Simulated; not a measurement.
These are results of an electronic-structure code, DFT PBE, scalar-relativistic, plane waves, PAW, not measurements. Each cell gets a short relaxation within its symmetry: 420 eV, a coarse mesh through Γ, smearing of 0.2 eV, at most 16 steps to 0.08 eV/Å and 0.8 GPa. No spin polarisation. Energies are free energies per atom, good to about 0.1 eV/atom between metallic cells, end volumes are rough, and groups of ends are read at 0.1 Å.

Two unrelaxed guesses for Al6W:

A.

```cif
data_structure
_symmetry_space_group_name_H-M 'Fm-3m'
_symmetry_Int_Tables_number 225
_cell_length_a 8.1699
_cell_length_b 8.1699
_cell_length_c 8.1699
_cell_angle_alpha 90.000
_cell_angle_beta 90.000
_cell_angle_gamma 90.000
_cell_volume 545.32
loop_
_atom_site_label
_atom_site_type_symbol
_atom_site_symmetry_multiplicity
_atom_site_Wyckoff_symbol
_atom_site_fract_x
_atom_site_fract_y
_atom_site_fract_z
_atom_site_occupancy
Al1 Al 24 e 0.27745 0.00000 0.00000 1
W1 W 4 a 0.00000 0.00000 0.00000 1
```

B.

```cif
data_structure
_symmetry_space_group_name_H-M 'I4/mmm'
_symmetry_Int_Tables_number 139
_cell_length_a 2.7750
_cell_length_b 2.7750
_cell_length_c 27.4700
_cell_angle_alpha 90.000
_cell_angle_beta 90.000
_cell_angle_gamma 90.000
_cell_volume 211.54
loop_
_atom_site_label
_atom_site_type_symbol
_atom_site_symmetry_multiplicity
_atom_site_Wyckoff_symbol
_atom_site_fract_x
_atom_site_fract_y
_atom_site_fract_z
_atom_site_occupancy
Al1 Al 4 e 0.50000 0.50000 0.35714 1
Al2 Al 4 e 0.00000 0.00000 0.42857 1
Al3 Al 4 e 0.50000 0.50000 0.21429 1
W1 W 2 a 0.00000 0.00000 0.00000 1
```

Question: Does the order of the two change on relaxation?

Answer: As given, B is lower by 1.00 eV/atom. Relaxed, B is lower by 0.67 eV/atom, so the order holds. A goes from Fm-3m at 19.5 Å³/atom to Fm-3m at 25.3 Å³/atom and gains 0.36 eV/atom. B goes from I4/mmm at 15.1 Å³/atom to I4/mmm at 16.1 Å³/atom and gains 0.03 eV/atom. The closest pair in A goes from Al–W at 2.27 Å to Al–W at 2.45 Å. The closest pair in B goes from Al–W, Al–Al and W–W at 2.77 Å to Al–Al at 2.81 Å. At the end: counting all near atoms (those within 1.25 times the shortest distance at each site; a plus sign parts nearer from farther groups), A has Al 1+4, W 6 and B has Al 12, W 12.

These runs have no spin–orbit coupling, which can matter for W.

Timing: of two of the runs behind this (PBE cell relaxation; inputs of 7 atoms), the shorter needed 5.6 s of wall time and the longer 17 s, on one thread of Intel Xeon 6975P-C (Granite Rapids). Launch command: `dft run input.yaml --threads 1 --pin off --max-ram 2560MiB --backend cpu --events-out ev --progress --plain --runs-dir out`. The hosts were shared, and the program was a development build.
